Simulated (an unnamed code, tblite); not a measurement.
# InGaAs$_{2}$ with GFN2-xTB from a Python script

These are simulated results from tblite 0.8.0, not measurements. The cell was built from a prototype and was relaxed with r2SCAN in plane waves (unnamed code). It may be hypothetical. All runs are without spin polarisation.

The symmetry is R3m (No. 160, trigonal); a = 4.166 Å, c = 20.455 Å in the conventional setting, 25.62 Å³ an atom. Ga is surrounded by 4 As at 2.45–2.52 Å; In is surrounded by 4 As at 2.59–2.64 Å; As is surrounded by 3 Ga at 2.52 Å and 1 In at 2.64 Å; As is surrounded by 1 Ga at 2.45 Å and 3 In at 2.59 Å.

tblite solves periodic systems at the zone centre alone, so the script builds a cluster of 3×3×1 conventional cells (108 atoms), which folds in a coarse mesh of k points.

Input script:

```python
import json
from ase import Atoms
from ase.build import make_supercell
from ase.units import Bohr, GPa, Hartree
from tblite.interface import Calculator

atoms = Atoms(['Ga', 'In', 'As', 'As'],
              cell=[[2.082844, 1.202531, 6.81825], [-2.082844, 1.202531, 6.81825], [0.0, -2.405061, 6.81825]],
              scaled_positions=[[0.999885, -0.000115, -0.000115], [0.49951, 0.49951, 0.49951], [0.370333, 0.370333, 0.370333], [0.880272, 0.880272, 0.880272]],
              pbc=True)
cluster = make_supercell(atoms, [[0, 3, -3], [3, -3, 0], [-1, -1, -1]])
calc = Calculator('GFN2-xTB', cluster.numbers, cluster.positions / Bohr, lattice=cluster.cell[:] / Bohr, periodic=cluster.pbc)
calc.set('temperature', 0.02 / Hartree)
calc.set('max-iter', 150)
res = calc.singlepoint()
levels = res.get('orbital-energies') * Hartree
nv = round(res.get('orbital-occupations').sum() / 2)
cells = len(cluster) // len(atoms)
out = {'energy_per_cell': res.get('energy') * Hartree / cells, 'homo': levels[nv - 1], 'lumo': levels[nv],
       'stress': (-res.get('virial') * Hartree / cluster.get_volume() / GPa).tolist(), 'charges': res.get('charges')[:len(atoms)].tolist(), 'electrons': 2 * nv / cells}
json.dump(out, open('results.json', 'w'))
for key, value in out.items():
    print(key, value)
```

Command: `python run.py`.

What it printed:

```
------------------------------------------------------------
  cycle        total energy    energy error   density error
------------------------------------------------------------
      1     -189.7931707721  -1.9040557E+02   2.2361866E-01
      2     -193.0077821777  -3.2146114E+00   2.3165815E-01
      3     -194.6518211762  -1.6440390E+00   1.4340964E-01
      4     -194.4419030268   2.0991815E-01   9.9525088E-02
      5     -194.6673164017  -2.2541337E-01   5.3175432E-02
      6     -194.7092350854  -4.1918684E-02   3.7354503E-02
      7     -194.7114245810  -2.1894956E-03   3.9238594E-02
      8     -194.6844737755   2.6950805E-02   3.1883064E-02
      9     -194.7026258317  -1.8152056E-02   1.5735046E-02
     10     -194.7040475020  -1.4216703E-03   8.6273054E-03
     11     -194.7044369551  -3.8945307E-04   4.7782195E-03
     12     -194.7041777656   2.5918945E-04   2.7877037E-03
     13     -194.7041987818  -2.1016133E-05   2.5247855E-03
     14     -194.7042454285  -4.6646700E-05   2.2455028E-03
     15     -194.7042759559  -3.0527471E-05   4.2462950E-04
     16     -194.7042765784  -6.2246971E-07   2.9916040E-04
     17     -194.7042774708  -8.9234413E-07   1.7368531E-04
     18     -194.7042776640  -1.9322749E-07   1.1592063E-04
     19     -194.7042777667  -1.0272592E-07   1.0491620E-04
     20     -194.7042777097   5.7046407E-08   1.0282525E-04
     21     -194.7042776927   1.6997717E-08   9.4139953E-05
     22     -194.7042777163  -2.3634101E-08   8.3229930E-05
     23     -194.7042777171  -8.4980911E-10   8.2779219E-05
     24     -194.7042777122   4.9255107E-09   9.1145842E-05
     25     -194.7042777268  -1.4622884E-08   6.7663387E-05
     26     -194.7042777538  -2.6991927E-08   3.0524278E-05
     27     -194.7042777463   7.5678770E-09   3.7072426E-05
     28     -194.7042777524  -6.1680510E-09   2.5847499E-05
     29     -194.7042777574  -5.0083031E-09   1.0191569E-05
------------------------------------------------------------

energy_per_cell -196.22863935753554
homo -8.662358127829377
lumo -8.401191596571278
stress [[6.90686702542138, -6.882190023947943e-06, -7.457169367497796e-08], [-6.8821900240021355e-06, 6.906853351104856, -1.482372144743482e-06], [-7.457169372916739e-08, -1.4823721448820723e-06, 4.974463670005575]]
charges [-0.06073315043761174, -0.014525038370827803, 0.05632410427773013, 0.018932263906325367]
electrons 16.0
```

The cycle table is in hartree for the whole cluster, and the lines after it are in eV (the energy for one cell). The printed stress is in GPa and positive in compression, and the pressure is its mean diagonal.

GFN2-xTB gives a gap of 0.26 eV. On the same cell, plane-wave PBE (unnamed code, 8×8×8 k points and the special points) gives no gap at the points read and r2SCAN a gap of 0.12 eV; on shared hosts these took about 26 and 66 core-seconds on the 4-atom cell. Semilocal gaps usually lie below measured ones. xTB was fitted to molecules, so gaps, charges and pressures of solids can be far off, and the gap also depends on the size of the cluster.

The same script was run on cells scaled at fixed shape and fractional coordinates:

```csv
volume (Å³/atom),energy (meV/atom),"pressure (GPa, positive in compression)",gap (eV)
22.54,211.4,17.10,2.75
24.08,79.9,10.80,1.48
25.62,0.0,6.26,0.26
27.15,-55.5,4.49,0.00
28.69,-84.9,1.65,0.00
```

The minimum lies beyond the largest of these volumes.

xTB was fitted mostly to molecules, and a small cluster samples few k points, so gaps, pressures and kinks along a curve can be far from a solid's.

No spin-orbit coupling is included; it can move band edges with weight on the heavy atoms by tenths of an eV.
